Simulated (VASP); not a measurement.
# Nb: core levels, initial state, by functional and GGA

Nb, slab, 5 atoms in the cell.

| Functional | GGA | LASPH | Core level of Nb (eV) | Time (s) |
|---|---|---|---|---|
| LDA | CA | .TRUE. | 192.75 | 164 |
| PBE | PE | .TRUE. | 192.62 | 176 |
| PBEsol | PS | .TRUE. | 192.62 | 168 |
| RPBE | RP | .TRUE. | 192.67 | 143 |
| PBE | PE | .FALSE. | 192.62 | 181 |

Limits: Levels are depths of Nb 3d below the Fermi level; the Nb sites differ; the column shows the first in the POSCAR.

## Input of the first row

INCAR:
```
SYSTEM = Nb
GGA = CA
PREC = Accurate
ENCUT = 450
EDIFF = 1E-7
LREAL = .FALSE.
LASPH = .TRUE.
ALGO = Normal
NELM = 120
LWAVE = .FALSE.
LCHARG = .FALSE.
ISMEAR = 0
SIGMA = 0.02
KPAR = 4
ICORELEVEL = 1
```

KPOINTS:
```
k-points
0
Gamma
  9 9 1
```

POSCAR:
```
Nb
1.0
    2.8820459413      0.0000000000      0.0000000000
   -0.9606819804      2.7172189717      0.0000000000
    0.0000000000      0.0000000000     24.4127226284
Nb
5
Direct
    0.5000000000      0.5000000000      0.3072168604
    0.0000000000      0.0000000000      0.4036084302
    0.5000000000      0.5000000000      0.5000000000
    0.0000000000      0.0000000000      0.5963915698
    0.5000000000      0.5000000000      0.6927831396
```

Commands:
```
cat potpaw_LDA.64/Nb_sv/POTCAR > POTCAR
mpirun -np 4 vasp_std > vasp.out
```

Changes of the last row against the first:
```
- GGA = CA
- LASPH = True
+ GGA = PE
+ LASPH = False
- cat potpaw_LDA.64/Nb_sv/POTCAR > POTCAR
+ cat potpaw_PBE.64/Nb_sv/POTCAR > POTCAR
```

VASP 6.6.1 took 164 s on 4 cores (Intel Xeon Platinum 8375C @ 2.90GHz (Ice Lake)), a shared host.
